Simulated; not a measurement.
The calculation used an electronic-structure code, DFT PBE, scalar-relativistic, plane waves, PAW. Settings: cutoff 420 eV, Γ-centred meshes spaced at most about 0.3 Å⁻¹, and about 0.25 Å⁻¹ or finer for metals (2π included), Gaussian smearing. Cells run with spin keep no moment; the others have no spin polarisation.

These are static total energies at zero pressure.

Two relaxed structures of Nb3MoS8:

A.

```xyz
12
Lattice="6.6721 0.0000 0.0000 -3.3360 5.7782 0.0000 0.0000 0.0000 6.4833" Properties=species:S:1:pos:R:3 pbc="T T T"
Nb   -1.6680    2.8891    0.0000
Nb    3.3360    0.0000    0.0000
Nb    1.6680    2.8891    0.0000
Mo    0.0000    0.0000    0.0000
S     0.0000    1.9016    1.5436
S    -1.6892    4.8274    1.5436
S     3.3360    1.9261    1.5634
S     1.6892    4.8274    1.5436
S     1.6468    0.9508    4.9397
S     0.0000    3.8521    4.9199
S     5.0253    0.9508    4.9397
S     3.3360    3.8766    4.9397
```

B.

```xyz
12
Lattice="3.3079 0.0000 0.0000 -1.6540 2.8648 0.0000 0.0000 0.0000 29.5868" Properties=species:S:1:pos:R:3 pbc="T T T"
Nb    0.0000    1.9098   22.1914
Nb    0.0000    1.9098    7.3954
Nb    0.0000    0.0000    0.0000
Mo    0.0000    0.0000   14.7934
S     1.6540    0.9549   23.7652
S     1.6540    0.9549    8.9706
S     1.6540    0.9549   20.6162
S     1.6540    0.9549    5.8215
S     1.6540    0.9549    1.5746
S     1.6540    0.9549   16.3171
S     1.6540    0.9549   28.0122
S     1.6540    0.9549   13.2697
```

Question: Which would you expect to be lower, and how large is the difference?

Answer: B is lower, by 88 meV/atom. A has space group P-3m1 (No. 164), 20.8 Å³/atom and no gap on its mesh; B has space group P-6m2 (No. 187), 23.4 Å³/atom and no gap. Counting S atoms around Mo and Nb (those within 1.25 times the shortest such distance or 1.15 times the sum of covalent radii), A and B both have Nb 6, Mo 6. Both come from invented guesses. Shaken at random and relaxed again, B came back. Checks on B: phonons real on a 3×3×1 q mesh, imaginary between its points (to 8i cm⁻¹, which can come from the interpolation).

Weakly bound directions are ill-defined at this level, which has no dispersion term (P-3m1, P-6m2), and this can change margins and order among such cells. In P-6m2 an odd number of electrons in the primitive cell allows no gap without spin; a larger cell or a magnetic state could open one. Cells without such a test can be saddle points.

The equal coordination numbers hide the main difference: the metals are octahedral in A but trigonal prismatic in B. B's lower energy fits the known preference of NbS2 and MoS2 for prisms, where the ligand field splits off a low-lying band of mainly dz² character that can hold the few d electrons of Nb(IV) and Mo(IV). This is probably one contribution to the 88 meV/atom, alongside any error from the missing interlayer attraction.

B's larger volume comes from the space between its layers, not from larger polyhedra, since its area per metal atom is slightly smaller than A's. The spacing is also wider than in the known disulfides, as expected when that attraction is absent. The metallic character of B probably stems from the partly filled d band of its NbS2 layers.

The metals are also distributed differently, mixed within each layer in A and separated into NbS2 and MoS2 layers in B, so the comparison doesn't show whether Mo prefers to segregate within the prismatic structure.
